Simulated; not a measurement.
Equation of state of platinum, diamond

Method: DFT, LDA (PW92), plane waves (420 eV) with PAW, scalar-relativistic. The PAW files were generated under PBE, with cores re-solved for the functional.

The cell is scaled uniformly from the relaxed one, with fractional coordinates and shape fixed. Energies are extrapolated to zero smearing, pressures are those at the given smearing. Magnetic state: spin not included.

```
V (Å³/atom)  E − E₀ (meV/atom)  P (GPa)
     19.832              186.0    26.10
     20.733               73.5    15.14
     21.635               15.5     6.59
     22.536                0.0    -0.07
     23.438               17.6    -5.24
     24.339               60.7    -9.23
     25.241              123.4   -12.30
```

(1) Fit a third-order Birch-Murnaghan equation.

Results:

(1) V₀ = 22.47 Å³/atom, B₀ = 148 GPa, B₀′ = 5.3.

Cost: 7 timed runs behind this (inputs of 2 atoms) took 1.6 to 2.5 s of wall time each (median 1.8 s), on 2 threads (processor not recorded). The program was a development build.
